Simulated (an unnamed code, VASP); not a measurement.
**La in VASP and in the unnamed code**

File INCAR:

```
PREC = Accurate ; ENCUT = 600
EDIFF = 1E-7 ; ISMEAR = -1
SIGMA = 0.1 ; LREAL = F
LASPH = T ; NELM = 100
ALGO = Normal ; ISIF = 3
LWAVE = F ; LCHARG = F
GGA = PS ; IBRION = 2
NSW = 80 ; EDIFFG = -0.01
```

Contents of KPOINTS:

```
regular mesh
0
Gamma
  8 8 8
```

POSCAR

```
La
1.0
    0.0000000000      3.6965376151      3.6965376151
    3.6965376151      0.0000000000      3.6965376151
    3.6965376151      3.6965376151      0.0000000000
La
2
Direct
    0.1250000000      0.1250000000      0.1250000000
    0.8750000000      0.8750000000      0.8750000000
```

Input for the unnamed code:

```yaml
crystal:
  lattice:
    - [0.0, 3.6965376151, 3.6965376151]
    - [3.6965376151, 0.0, 3.6965376151]
    - [3.6965376151, 3.6965376151, 0.0]
  atoms:
    - { symbol: La, position: [0.125, 0.125, 0.125] }
    - { symbol: La, position: [0.875, 0.875, 0.875] }
hamiltonian:
  xc: pbesol
  pseudopotentials:
    kind: paw
    paw:
      La: "pseudopotentials/La.paw"
basis:
  ecutwfc: 420
  fft_grid_basis: typed
kpoints:
  mp_grid: { grid: [8, 8, 8], shift: [0, 0, 0] }
magnetization:
  spin_polarized: false
scf:
  occupations: { method: fermi_dirac, width: 0.1 }
relax:
  max_steps: 60
  f_tol: 0.01
  cell: {}
```

The cell was built by a generator and needn't be a form met in nature.

Alike in both runs: task relaxation of cell and atoms; functional PBEsol; k mesh 8 × 8 × 8; occupations fermi-dirac, width 0.1 eV; no spin polarisation.

```csv
,VASP,unnamed code
version,VASP 6.6.1,unnamed code
potentials or method,"VASP PAW PBE potentials, release 64 (La)","plane waves (420 eV) with PAW, scalar-relativistic"
plane-wave cutoff (eV),600,420
valence electrons in the cell,22,22
```

```csv
,VASP,unnamed code,unnamed code less VASP
relaxed volume (Å³/atom),35.41,35.41,0.000
relaxed cell length with the largest relative difference (Å),4.644,4.644,0.0000
energy change over the relaxation (meV/atom),-427,-427,+0.8
```

The unnamed code warned: «pseudo_functional_mismatch».

Caveats: the volume moved by over 15 % (VASP); the PAW data sets were made with another functional, which shifts forces and pressure a little (VASP). The runs have no spin-orbit coupling, so splittings on La are missing.

Cost of the runs:

- unnamed code: 10 s of wall time on 2 threads of an Arm Neoverse V1.

Each run was timed once on a host shared with other jobs, which can slow it. The unnamed code's time covers its whole relaxation, of 7 steps. The unnamed code was a development build.
